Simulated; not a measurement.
**An O vacancy in cubic perovskite SrZrO3, 39 atoms, charge +2**

All numbers come from an electronic-structure code (PAW, plane waves, no spin–orbit coupling) at the single k point (¼, ¼, ¼) without its symmetry partners. The atoms were relaxed with PBEsol in a fixed cell; other functionals are single points on those atoms unless said otherwise. The valence top and gap of the host come from its small cell on a dense mesh, with the band extrema sought between the mesh points, lined up by the mean potential, PBEsol gap 3.31 eV, HSE06 gap 4.90 eV. The charge correction uses an assumed dielectric constant of 30.

Cell: a = 8.260 Å, b = 8.260 Å, c = 8.260 Å, α = 90.00°, β = 90.00°, γ = 90.00°.

Nearest atoms after relaxation, from the placed atom (for vacancies from the middle of the vacant sites): Zr at 2.23 Å, Zr at 2.25 Å, O at 2.57 Å, O at 2.58 Å, O at 2.59 Å, O at 2.60 Å, Sr at 2.88 Å, Sr at 2.94 Å.

Chemical potentials μ are those of reference phases of the elements at zero temperature by the same functional (the usual solids, diamond for C, grey Sn, and the molecules H2, N2, O2, F2, Cl2, Br2 and S8).

```tsv
functional	E(defect) − E(host) − Σ nμ + q·E_VBM (eV)	monopole (eV)	alignment (eV)	formation energy at E_F = VBM (eV)	moment (μB)	wall time, shared host
PBEsol	-0.16	0.33	-0.97	-0.80	0 (no spin)	4.9 s on NVIDIA GB200 (relaxation)
```

(1) Estimate the formation energy and moment that HSE06 gives on these atoms.

(2) How does the monopole term follow by hand for this cubic cell?

HSE06 one-electron levels near the gap (the ten most localised at most), from the host's valence top, not corrected for the charge's images:

```tsv
level (eV)	spin	filling	atoms sharing it	element of the atom with most weight
-0.22	both	2.00	15.1	spread
-0.20	both	2.00	18.5	spread
-0.14	both	2.00	11.4	O
-0.09	both	2.00	20.1	spread
4.44	both	0.00	9.4	Zr
```

All elements are taken at their own reference at once; growth conditions shift these energies, within the limits that competing phases set.

The ideal cubic host may itself distort, and that gain is in these energies.

One k point and a cell of this size can leave errors of several tenths of an eV in such numbers.

Answers

(1) -2.37 eV at E_F = VBM (-1.75 eV before the monopole term 0.33 eV and the alignment -0.95 eV), moment 0 (no spin).

(2) q²·α·e²/(4πε₀)/(2εL) with the Madelung constant α = 2.837 and e²/4πε₀ = 14.40 eV·Å: 4 × 2.837 × 14.40 / (2 × 30 × 8.260) = 0.33 eV.
